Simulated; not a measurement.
RbSn2P3O12 — Rb-87 nuclear quadrupole resonance

Cell: a diffraction structure from the COD, its atoms then relaxed with PBE in this cell.

```cif
data_RbSn2P3O12
_symmetry_space_group_name_H-M 'R-3:H'
_symmetry_Int_Tables_number 148
_cell_length_a 8.3400
_cell_length_b 8.3400
_cell_length_c 24.0070
_cell_angle_alpha 90.000
_cell_angle_beta 90.000
_cell_angle_gamma 120.000
loop_
_atom_site_label
_atom_site_type_symbol
_atom_site_symmetry_multiplicity
_atom_site_Wyckoff_symbol
_atom_site_fract_x
_atom_site_fract_y
_atom_site_fract_z
Rb1 Rb 3 b 0.0000 0.0000 0.5000
Rb2 Rb 3 a 0.0000 0.0000 0.0000
Sn3 Sn 6 c 0.0000 0.0000 0.3516
Sn5 Sn 6 c 0.0000 0.0000 0.8441
P P 18 f 0.6650 0.0421 0.5829
O13 O 18 f 0.4718 0.8886 0.5636
O19 O 18 f 0.9676 0.7812 0.3053
O25 O 18 f 0.7904 0.9581 0.5939
O31 O 18 f 0.7611 0.1936 0.5376
```

One atom of each set is listed; the run and its k-mesh use a cell of 36 atoms with edges of 9.34, 9.34, 9.34 Å.

Method: Kohn–Sham DFT, r2SCAN, plane waves and PAW, scalar-relativistic, 500 eV cutoff, Γ-centred 4×4×4 k-points, Fermi–Dirac smearing 0.02 eV.

Rb-87: I = 3/2, Q = 133.5 mb (year-2017 value). Static lattice, zero field.

Task: At which frequencies do the Rb-87 NQR lines lie?

Result: For I = 3/2 there is one line, ν = (|C_Q|/2)(1 + η²/3)^½.

```tsv
site	atoms	V_zz (10²¹ V/m²)	C_Q (MHz)	η	line frequencies (MHz)
Rb1	1	-8.16	-26.3	0.00	13.2
Rb2	1	-5.74	-18.5	0.00	9.26
```

Task: And for Rb-85 (I = 5/2, Q = 276.0 mb) on Rb1?

Result: C_Q scales with Q to -54.4 MHz, with lines at 8.16, 16.3 MHz.

An axis of threefold or higher order runs through Rb1 and Rb2, so V_zz lies along it and η is zero.

The largest force is 0.5 eV/Å, so the atoms aren't at the calculated equilibrium and relaxing them would move these values. Without spin–orbit coupling (the program notes it for Rb) the gradients can shift by some per cent, and by up to a factor of two, as the program warns.

The run behind this (36 atoms in its input) took 4.6 min of wall time on one thread of Arm Neoverse V1. Command: `dft run input.yaml --threads 1 --pin off --max-ram 3072MiB --backend cpu --events-out ev --progress --plain --runs-dir out`. The host was shared, so the time is rough. The program was a development build.
